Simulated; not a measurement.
The calculation used DFT PBE, scalar-relativistic, plane waves, PAW. Settings: cutoff 420 eV, Γ-centred meshes spaced at most about 0.3 Å⁻¹, and about 0.25 Å⁻¹ or finer for metals (2π included), Gaussian smearing. Spin is collinear in cells that carry moments; the others ran without spin or lost their moments.

Temperature and zero-point effects are left out.

Problem. Order these relaxed structures of ZrSc₃F₂ by energy, lowest first, with the energy over the lowest of them.
1. (no moments) Space group P6/mmm (No. 191), hexagonal, a = 5.370 Å, c = 8.198 Å. Around Zr lie 2 F at 2.16 Å and 6 Sc at 3.10 Å; around Sc on a site of symmetry -6m2 lie 3 Sc at 3.10 Å, 3 Zr at 3.10 Å and 6 F at 3.78 Å; Sc on a site of symmetry 6/mmm is surrounded by 2 F at 1.94 Å and 2 Zr at 4.10 Å; around F lie 1 Sc at 1.94 Å, 1 Zr at 2.16 Å and 6 Sc at 3.78 Å.
2. (no moments) Space group Pmmm (No. 47), orthorhombic, a = 2.970 Å, b = 5.262 Å, c = 8.249 Å. Zr has 2 Zr at 2.97 Å and 8 Sc at 3.02–3.07 Å; Sc on a site of symmetry mm2 is surrounded by 4 F at 2.37 Å, 3 Sc at 2.87–2.97 Å and 2 Zr at 3.07 Å; Sc on a site of symmetry mmm is surrounded by 2 Sc at 2.97 Å and 4 Zr at 3.02 Å; F is surrounded by 1 F at 2.32 Å, 4 Sc at 2.37 Å and 3 F at 2.95–2.97 Å.
3. (no moments) Space group P4mm (No. 99), tetragonal, a = 4.521 Å, c = 5.164 Å. Around Zr lie 2 F at 2.54–2.62 Å, 8 Sc at 3.15–3.20 Å and 4 Sc at 3.73 Å; around Sc on a site of symmetry 2mm lie 4 F at 2.30–2.33 Å, 2 Zr at 3.15 Å, 6 Sc at 3.20–3.27 Å, 2 Sc at 3.59 Å and 2 Zr at 3.73 Å; around Sc on a site of symmetry 4mm lie 1 F at 2.23 Å, 1 F at 2.93 Å, 4 Zr at 3.20 Å, 4 Sc at 3.27 Å and 4 Sc at 3.59 Å; around F on its first site lie 4 Sc at 2.30 Å and 2 Zr at 2.54–2.62 Å; 1 more site not described.
4. (parallel moments up to 0.2 μB) Space group P6/mmm (No. 191), hexagonal, a = 6.602 Å, c = 2.779 Å. Around Sc lie 4 F at 2.36 Å, 2 Sc at 2.78 Å, 4 Sc at 3.30 Å and 4 Zr at 3.58 Å; Zr has 2 Zr at 2.78 Å and 12 Sc at 3.58 Å; F is surrounded by 6 Sc at 2.36 Å and 2 F at 2.78 Å.

Solution. 3 (0 meV/atom), 2 (181 meV/atom), 4 (194 meV/atom), 1 (780 meV/atom). Counting F atoms around Sc and Zr (those within 1.25 times the shortest such distance or 1.15 times the sum of covalent radii, 1.27 where that leaves under three; a plus sign parts nearer from farther groups; the shortest distance is added where it exceeds 1.18 times the sum of covalent radii; a slash parts the counts of unlike sites): cell 3 has Zr 2, Sc 1/4; cell 2 has Zr 4+8 from 4.3 Å, Sc 4/8 from 4.6 Å; cell 4 has Zr 6+12 from 3.8 Å, Sc 4; cell 1 has Zr 2, Sc 2/6 from 3.8 Å. All come from invented guesses. The lowest form computed isn't among them: it has space group P4mm (No. 99), 18.3 Å³/atom and lies 130 meV/atom below the best shown.

The k mesh leaves some 4 meV/atom of noise in the energy of each metallic cell. In P4mm, Pmmm, P6/mmm at 34.1 Å³/atom an odd number of electrons in the primitive cell allows no gap without spin; a larger cell or a magnetic state could open one. A magnetic state wasn't ruled out in cells without spin, among them P4mm, Pmmm, P6/mmm at 34.1 Å³/atom. The magnetic state reached may not be the lowest. Cells relaxed within their symmetry can be saddle points. Some structure types and database cells were kept out of the candidates from the start, so a known form may be missing.
